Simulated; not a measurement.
A plane-wave DFT run (scalar-relativistic PAW potentials unless the input names others): input and command.

```yaml
crystal:
  lattice:
    - [3.0276588387, 0.0, 0.0]
    - [-1.5138294193, 2.6220294683, 0.0]
    - [0.0, 0.0, 32.0]
  atoms:
    - { symbol: Mo, position: [0.0, 0.0, 0.5] }
    - { symbol: S, position: [0.3333333333, 0.6666666667, 0.5504018492] }
    - { symbol: S, position: [0.3333333333, 0.6666666667, 0.4495981508] }
  periodic: [true, true, false]
basis:
  ecutwfc: 420
kpoints:
  mp_grid: { grid: [12, 11, 2] }
hamiltonian:
  xc: pbe
  dispersion: d3bj
scf:
  occupations: { method: gaussian, width: 0.02 }
  max_iter: 75
output:
  forces: true
  eigenvalues: true
  stress: true
```

```bash
dft run input.yaml --threads 2 --pin off --max-ram 5120MiB --backend cpu --events-out ev --progress --plain --runs-dir out
```

Abridged log:
```
Warning: crystal.symmetry: narrowed to the stabiliser of the k-point mesh — unitary ops 12 → 2; excluded 10 operations that carry a point of the 12×11×2 mesh (shift [0, 0, 0]) off the mesh (the run samples exactly the mesh kpoints.mp_grid names, as under crystal.symmetry.detect: false, and its converged state has the mesh's symmetry, not the crystal's; ε∞, the Born charges and the force constants of a linear response (`dielectric:` by the response, `phonons.method: dfpt`) are averaged over those of the crystal's operations that the state keeps within a tolerance, where `mesh_tensors`, `unavera ...
Basis set: ecut = 420 eV, 4895 PW (Γ), exchange–correlation on 48×48×432 points (8 copies of the dense FFT grid, shifted against one another)
Bands: 17, of which v1, the nominal top of the filled ones, is band 13 counted from 1 (12 counted from 0)
Symmetry: 2 space group operations
k-points: 134 of 264 (time reversal used)
SCF iter   1: F=—  HF=-6763.597550 eV  |F-HF|=—  |Δ(HF+E_count)|=         —  Δρ=2.86e-3  dr2=8.44e-3  ethr=1.77e-3  ⟨swp⟩=17.2  Hψ=25491  notcnv=0
SCF iter   2: F=—  HF=-6763.602495 eV  |F-HF|=—  |Δ(HF+E_count)|=   4.94e-3  Δρ=1.55e-3  dr2=2.34e-3  ethr=3.25e-5  ⟨swp⟩=3.8  Hψ=7377  notcnv=0
SCF iter   3: F=—  HF=-6763.606093 eV  |F-HF|=—  |Δ(HF+E_count)|=   3.60e-3  Δρ=9.04e-4  dr2=6.16e-3  ethr=8.99e-6  ⟨swp⟩=3.4  Hψ=5653  notcnv=0  recentre
SCF iter   4: F=—  HF=-6763.605302 eV  |F-HF|=—  |Δ(HF+E_count)|=   7.91e-4  Δρ=1.30e-4  dr2=5.93e-5  ethr=8.99e-6  ⟨swp⟩=2.5  Hψ=4035  notcnv=0
SCF iter   5: F=—  HF=-6763.605464 eV  |F-HF|=—  |Δ(HF+E_count)|=   1.62e-4  Δρ=5.52e-5  dr2=8.87e-6  ethr=2.28e-7  ⟨swp⟩=3.3  Hψ=5209  notcnv=0
SCF iter   6: F=—  HF=-6763.605462 eV  |F-HF|=—  |Δ(HF+E_count)|=   2.38e-6  Δρ=2.25e-5  dr2=1.25e-6  ethr=3.41e-8  ⟨swp⟩=3.3  Hψ=4925  notcnv=0
SCF iter   7: F=-6763.605462 eV  HF=-6763.605462 eV  |F-HF|=6.42e-8  |Δ(HF+E_count)|=   3.26e-7  Δρ=6.00e-6  dr2=8.86e-8  ethr=3.85e-10  ⟨swp⟩=9.4  Hψ=17935  notcnv=0
SCF 1 converged in 7 iterations: F = -6763.605462 eV  dr2 = 8.86e-8
SCF converged after 7 iterations
Free energy (F): -6763.605462 eV
Harris-Foulkes:  -6763.605462 eV  (|F-HF|=6.42e-8)
Internal energy: -6763.605462 eV  (E = F + TS)
E sigma→0 (E₀):  -6763.605462 eV
Fermi energy:    -4.918105 eV
  E_disp       = -1.031724  (pairwise vdW)
--- Forces (eV/Å), atoms counted from 1 ---
  atom   1  Mo    -0.00000631     0.00000019     0.00000000
  atom   2  S      0.00000308     0.00000084    -0.00018462
  atom   3  S      0.00000308     0.00000084     0.00018462
--- 2D stress c σ (N/m, compression-positive) ---
        7.992917      -0.000025       0.000000
       -0.000025       7.992832       0.000000
        0.000000       0.000000       0.000000
  P = ½ c Tr σ = 7.9929 N/m
```

One setting here is unusual or wrong in general: a mesh that breaks the symmetry (kpoints.mp_grid.grid: [12, 12, 1] → [12, 11, 2]). For this cell it did little harm to the result: the run converged in 7 SCF iterations with an energy at zero smearing within 0.01 meV/atom of the reference's, largest force 0.000 eV/Å, gap on the mesh 1.70 eV. The program drops the symmetry operations that the mesh breaks, which leaves more k-points to solve, 134 here. A reference run on usual settings, whose relaxation ended at this geometry, converged, and the end of its own relaxation has largest force 0.000 eV/Å, gap on the mesh 1.68 eV.

It took 14 s on 2 threads of Intel(R) Xeon(R) 6975P-C (Granite Rapids), on a shared host, peak memory 0.85 GiB.